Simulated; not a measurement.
All numbers below come from DFT PBE, scalar-relativistic, plane waves, PAW. All cells share a 420 eV cutoff and Γ-centred k meshes spaced at most about 0.3 Å⁻¹ (about 0.25 or finer for metals, 2π included). No spin polarisation.

Temperature and zero-point effects are left out.

Compare these two cells of Hf4N2O, each relaxed at this level.

A.

```
Hf N O
1.0
     1.62049    0.93559   10.44559
    -1.62049    0.93559   10.44559
     0.00000   -1.87118   10.44559
Hf N O
4 2 1
Direct
  0.12479 0.12479 0.12479
  0.37976 0.37976 0.37976
  0.87521 0.87521 0.87521
  0.62025 0.62025 0.62025
  0.74915 0.74915 0.74915
  0.25085 0.25085 0.25085
  0.00000 0.00000 0.00000
```

B.

```
Hf N O
1.0
     1.62553    0.93850   10.36131
    -1.62553    0.93850   10.36131
     0.00000   -1.87699   10.36131
Hf N O
4 2 1
Cartesian
  0.0000 0.0000 27.2006
  0.0000 0.0000 3.8833
  0.0000 0.0000 22.1432
  0.0000 0.0000 8.9407
  0.0000 0.0000 18.1271
  0.0000 0.0000 12.9568
  0.0000 0.0000 0.0000
```

**Question.** Which would you expect to be lower, and how large is the difference?

**Answer.** B is lower, by 26 meV/atom. A has space group R-3m (No. 166), 13.6 Å³/atom and no gap on its mesh; B has space group R-3m (No. 166), 13.5 Å³/atom and no gap. In A, Hf on its first site is surrounded by 3 N at 2.29 Å and 12 Hf at 3.09–3.24 Å; N is surrounded by 6 Hf at 2.19–2.29 Å; around O lie 6 Hf at 2.37 Å; 1 more site not described. In B, around Hf on its first site lie 3 N at 2.28 Å and 12 Hf at 3.10–3.25 Å; around N lie 6 Hf at 2.21–2.28 Å; around O lie 6 Hf at 2.35 Å; 1 more site not described. Both come from invented guesses. The lowest form computed isn't among them: it has space group P-3m1 (No. 164), 13.5 Å³/atom and lies 14 meV/atom below the best shown.

For metals, differences of a few meV/atom aren't resolved. Spin–orbit coupling, which can matter for Hf, is left out. Cells relaxed within their symmetry can be saddle points. Some types were kept out of the candidates beforehand, so the set may lack a known form.
